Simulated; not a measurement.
This input for CoP in the rocksalt structure was spoiled on purpose:

```yaml
crystal:
  lattice:
    - [0.0, 2.3100071447, 2.3100071447]
    - [2.3100071447, 0.0, 2.3100071447]
    - [2.3100071447, 2.3100071447, 0.0]
  atoms:
    - { symbol: Co, position: [0.5, 0.5, 0.5], spin: 1.5 }
    - { symbol: P, position: [0.0, 0.0, 0.0] }
basis:
  ecutwfc: 420
  ecutrho_ratio: 4
kpoints:
  mp_grid: { grid: [0, 12, 12] }
hamiltonian:
  xc: pbe
scf:
  occupations: { method: gaussian, width: 0.05 }
  max_iter: 50
output:
  forces: true
  stress: true
magnetization:
  spin_polarized: true
```

Launched as:
```sh
dft run input.yaml --threads 2 --pin off --max-ram 2662MiB --backend cpu --events-out ev --progress --plain --runs-dir out
```

Q: What is wrong with it?

A: A k-mesh with a zero. Against the sound input: kpoints.mp_grid.grid: [12, 12, 12] → [0, 12, 12] (the cap on iterations is only a precaution).

What the program printed:

```
Error: invalid value for `kpoints.mp_grid.grid`: each dimension must be in 1..=255
```

The input was refused before any iteration. Run time: 0.06 s on 2 threads of Arm Neoverse V1, on a shared host, peak memory 0.074 GiB. The run before the change (PBE, 420 eV, 12×12×12 mesh) gave:

```tsv
run	P (GPa)	gap on the mesh (eV)	cell moment (μB)	largest force component (eV/Å)
sound	0.0	metal	0.00	0.000
```

The two runs also differ in their start: the sound one had the moments 0.05, 0.00 μB typed, and went on from the state of an earlier run.

This is a trial structure; measured cells of the compound in the Crystallography Open Database are in space group Pnma.
